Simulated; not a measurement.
## What a trial cell of Si₃S relaxes into

These are results of an electronic-structure code, DFT PBE, scalar-relativistic, plane waves, PAW, not measurements. Cutoff 420 eV, Γ-centred k mesh, Gaussian smearing, no spin polarisation in the final step.

Si₃S was placed on the anti-BiF3 (D0_3) structure type (Fm-3m, No. 225), with S in place of Bi, Si in place of F, at a guessed volume.

```yaml
crystal:
  lattice:
    - [0.00000, 3.34828, 3.34828]
    - [3.34828, 0.00000, 3.34828]
    - [3.34828, 3.34828, 0.00000]
  atoms:
    - { symbol: Si, position: [0.50000, 0.50000, 0.50000] }
    - { symbol: Si, position: [0.25000, 0.25000, 0.25000] }
    - { symbol: Si, position: [0.75000, 0.75000, 0.75000] }
    - { symbol: S, position: [0.00000, 0.00000, 0.00000] }
```

Cell and atoms relax at zero pressure; the relaxation can't lower the symmetry of the start. After a coarse first stage the cell is made exact in the group found at 0.06 Å.

Energies over the elements count from the elements' standard structures at the same level, with no empirical corrections.

Question: Which crystal results?

Answer: It keeps Fm-3m (No. 225). The result has the BiF3 (D0_3) structure. Conventional cell: a = 6.230 Å. Around Si on Wyckoff site b (1 atom of the primitive cell) lie 8 Si at 2.70 Å and 6 S at 3.12 Å; Si on Wyckoff site c (2 atoms of the primitive cell) is coordinated by 4 S at 2.70 Å, 4 Si at 2.70 Å and 6 Si at 3.12 Å; around S lie 8 Si at 2.70 Å and 6 Si at 3.12 Å.

```cif
data_structure
_symmetry_space_group_name_H-M 'Fm-3m'
_symmetry_Int_Tables_number 225
_cell_length_a 6.2304
_cell_length_b 6.2304
_cell_length_c 6.2304
_cell_angle_alpha 90.000
_cell_angle_beta 90.000
_cell_angle_gamma 90.000
_cell_volume 241.85
loop_
_atom_site_label
_atom_site_type_symbol
_atom_site_symmetry_multiplicity
_atom_site_Wyckoff_symbol
_atom_site_fract_x
_atom_site_fract_y
_atom_site_fract_z
_atom_site_occupancy
Si1 Si 4 b 0.50000 0.00000 0.00000 1
Si2 Si 8 c 0.25000 0.75000 0.75000 1
S1 S 4 a 0.00000 0.00000 0.00000 1
```

Question: What are its volume, energy, density and gap?

Answer: The volume per atom is 15.12 Å³ and the density is 3.19 g/cm³. The energy over the elements is 0.57 eV/atom and the gap on the 14×14×14 mesh is 0 eV (a metal).

The final run used a 14×14×14 mesh on its 4-atom cell and 0.10 eV smearing. For metals, differences of a few meV/atom aren't resolved. Symmetry constrained the relaxation, so the result can be a saddle point.

Cost: 4 runs of about 0.47 core-minutes in all, on Arm Neoverse V2 (shared hosts).